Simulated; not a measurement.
Level of theory: DFT PBE, scalar-relativistic, plane waves, PAW. Each cell gets a short relaxation within its symmetry: 420 eV, a coarse mesh through Γ, smearing of 0.2 eV, at most 16 steps to 0.08 eV/Å and 0.8 GPa. No spin polarisation. Energies are free energies per atom, good to about 0.1 eV/atom between metallic cells, end volumes are rough, and groups of ends are read at 0.1 Å.

Two unrelaxed guesses for Rb3Sr3Pb2:

A.

```
CELL_PARAMETERS angstrom
3.40142 1.96381 7.61506
-3.40142 1.96381 7.61506
0.00000 -3.92762 7.61506
ATOMIC_POSITIONS crystal
Rb 0.50000 0.50000 0.50000
Rb 0.91938 0.91938 0.91938
Rb 0.08062 0.08062 0.08062
Sr 0.50000 0.00000 0.50000
Sr 0.00000 0.50000 0.50000
Sr 0.50000 0.50000 0.00000
Pb 0.24724 0.24724 0.24724
Pb 0.75276 0.75276 0.75276
```

B.

```
CELL_PARAMETERS angstrom
3.29779 1.90398 8.51683
-3.29779 1.90398 8.51683
0.00000 -3.80796 8.51683
ATOMIC_POSITIONS crystal
Rb 0.41926 0.41926 0.41926
Rb 0.58074 0.58074 0.58074
Rb 0.00000 0.00000 0.00000
Sr 0.00000 0.00000 0.50000
Sr 0.50000 0.00000 0.00000
Sr 0.00000 0.50000 0.00000
Pb 0.21828 0.21828 0.21828
Pb 0.78172 0.78172 0.78172
```

Question: Does the order of the two change on relaxation?

Answer: As given, A is lower by 2.06 eV/atom. Relaxed, both fall into the same structure. A goes from R-3m at 38.2 Å³/atom to R-3m at 60.7 Å³/atom and gains 0.77 eV/atom. B goes from R-3m at 40.1 Å³/atom to R-3m at 60.9 Å³/atom and gains 2.84 eV/atom. The closest pair in A goes from Sr–Pb at 2.78 Å to Sr–Pb at 3.36 Å. The closest pair in B goes from Sr–Pb at 2.32 Å to Sr–Pb at 3.35 Å. At the end, in A: around Rb on a site of symmetry -3m lie 6 Rb at 4.84 Å, 6 Pb at 4.98 Å and 6 Sr at 5.05 Å; around Sr lie 2 Pb at 3.36 Å, 4 Sr at 3.94 Å and 6 Rb at 4.87–5.05 Å; Pb is surrounded by 3 Sr at 3.36 Å, 1 Rb at 3.69 Å, 3 Rb at 4.57 Å and 3 Rb at 4.98 Å; 1 more site not described.

These runs have no spin–orbit coupling, which can matter for Pb.

Run times: of two of the runs behind this (PBE cell relaxation; inputs of 8 atoms), the shorter needed 66 s of wall time and the longer 1.8 min, on one thread of Arm Neoverse V2. Launch command: `dft run input.yaml --threads 1 --pin off --max-ram 2560MiB --backend cpu --events-out ev --progress --plain --runs-dir out`. The hosts were shared with other jobs. The program was a development build.
